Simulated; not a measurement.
Input

```yaml
crystal:
  lattice:
    - [4.9990631921, 0.0, 0.0]
    - [-2.4995315961, 4.3293157194, 0.0]
    - [0.0, 0.0, 2.9752959315]
  atoms:
    - { symbol: Au, position: [0.0, 1.0, 0.0] }
    - { symbol: Au, position: [0.3333333333, 0.6666666667, 0.5] }
    - { symbol: Au, position: [0.6666666667, 0.3333333333, 0.5] }
hamiltonian:
  xc: blyp
  pseudopotentials:
    kind: paw
    paw:
      Au: "pseudopotentials/Au.paw"
basis:
  ecutwfc: 420
  fft_grid_basis: typed
kpoints:
  mp_grid: { grid: [9, 9, 12], shift: [0, 0, 0] }
magnetization:
  spin_polarized: false
scf:
  occupations: { method: fermi_dirac, width: 0.1 }
  lower_state_search: "off"
output:
  stress: true
```

Output

```
Engine: dft, x86_64-unknown-linux-gnu
Pseudopotentials: kind: paw
Pseudopotential: Au, paw, valence charge 19, recommended cutoff 420 eV (normal) 
Functional definition: BLYP
  parameter beta = 0.0042
  parameter a = 0.04918
  parameter b = 0.132
  parameter c = 0.2533
  parameter d = 0.349
  exchange = b88_x(beta = beta)
  correlation = lyp_c(a = a, b = b, c = c, d = d)
Crystal: 3 atoms, lattice volume = 64.393 Å³
Basis set: ecut = 420 eV, 1263 PW (Γ), exchange–correlation on 72×72×40 points (8 copies of the dense FFT grid, shifted against one another)
Bands: 33, of which v1, the nominal top of the filled ones, is band 29 counted from 1 (28 counted from 0)
Symmetry: 24 space group operations
Space group: P6/mmm (ITA 191), of the structure as read, at distance tolerance 4.0e-5 Å
k-points: 84 of 972
Non-local potential: Au, projectors of the file, l = 0: 3, l = 1: 2, l = 2: 2, l = 3: 1
PAW form: soft (Blöchl's): semilocal exchange-correlation on the pseudo side does not see the compensation charge
PAW frozen core: Au, regenerated for the run's functional, and the local potential with it (the file was generated under x = pbe(κ = 0.804, μ = 0.2195149727645171), c = pbe(β = 0.06672455060314922))
PAW one-centre angular grid: Au, 590 points (default); XC on 64 Gauss nodes
Initial density: superposition of atomic densities (neutral atoms: chi_scale 0, normalization atom), corrected by the library's trained network
Initial wavefunctions: pseudopotential atomic-orbital guess
Functional: x = b88, c = lyp
SCF iter   1: F=—  HF=-39527.826544 eV  |F-HF|=—  |Δ(HF+E_count)|=         —  Δρ=5.01e-3  dr2=1.48e-2  ethr=1.77e-3  ⟨swp⟩=5.5  Hψ=9233  notcnv=0
SCF iter   2: F=—  HF=-39527.828456 eV  |F-HF|=—  |Δ(HF+E_count)|=   1.91e-3  Δρ=3.16e-3  dr2=5.48e-3  ethr=2.60e-5  ⟨swp⟩=2.3  Hψ=4645  notcnv=0
SCF iter   3: F=—  HF=-39527.829231 eV  |F-HF|=—  |Δ(HF+E_count)|=   7.75e-4  Δρ=6.06e-4  dr2=1.99e-4  ethr=9.61e-6  ⟨swp⟩=2.4  Hψ=3919  notcnv=0
SCF iter   4: F=—  HF=-39527.829368 eV  |F-HF|=—  |Δ(HF+E_count)|=   1.37e-4  Δρ=1.45e-4  dr2=9.23e-6  ethr=3.49e-7  ⟨swp⟩=2.0  Hψ=3929  notcnv=0
SCF iter   5: F=—  HF=-39527.829408 eV  |F-HF|=—  |Δ(HF+E_count)|=   4.02e-5  Δρ=4.27e-5  dr2=1.12e-6  ethr=1.62e-8  ⟨swp⟩=2.1  Hψ=4376  notcnv=0
SCF iter   6: F=—  HF=-39527.829409 eV  |F-HF|=—  |Δ(HF+E_count)|=   6.57e-7  Δρ=1.22e-5  dr2=1.25e-7  ethr=1.97e-9  ⟨swp⟩=2.0  Hψ=4170  notcnv=0
SCF iter   7: F=-39527.829409 eV  HF=-39527.829409 eV  |F-HF|=1.10e-8  |Δ(HF+E_count)|=   3.55e-8  Δρ=5.94e-6  dr2=2.72e-8  ethr=1.75e-10  ⟨swp⟩=4.0  Hψ=9199  notcnv=0
SCF 1 converged in 7 iterations: F = -39527.829409 eV  dr2 = 2.72e-8
SCF converged after 7 iterations
Free energy (F): -39527.829409 eV
Harris-Foulkes:  -39527.829409 eV  (|F-HF|=1.10e-8)
Internal energy: -39527.797375 eV  (E = F + TS)
E sigma→0 (E₀):  -39527.813392 eV
Entropy (-TS):   -0.032034 eV (-10.678 meV/atom)
Fermi energy:    15.443227 eV
--- Per-component energies (eV) ---
  E_band       = -870.162851
  E_kinetic    = 1810.008216
  E_local      = -6152.122423  (includes V_loc(G=0)·N_el)
  E_nonlocal   = 216.182205
  E_hartree    = 2570.245692
  E_xc         = -670.602535
  E_vxc        = -806.542069  (∫ρ·V_xc dr)
  E_paw        = -29210.602513  (= ΣΔE_a)
  E_vpaw       = -1078.194860  (= ΣTr[D̂ρ^β])
  E_aug_tail   = 0.003944  (compensation charges beyond the density's cutoff)
  E_ewald      = -8091.336835
  E_core_change = 0.426876  (= ΣΔE_core)
  E_smearing   = -0.032034  (= −TS)
  E_closure    = 0.000000  (closes the sum)
  Σ components = -39527.829409   (vs F -39527.829409, Δ=0.00e0)
--- Stress (GPa, compression-positive) ---
       -5.569442       0.000000       0.000000
        0.000000      -5.569442       0.000000
        0.000000       0.000000      -7.014268
  P = ⅓ Tr σ = -6.0511 GPa (-60.511 kbar)
```

The BLYP equation of state behind this (3 atoms in its input) needed 1.8 s (wall time) on 2 threads of AMD EPYC 9R45 (Zen 5). The host was shared, and the program was a development build.
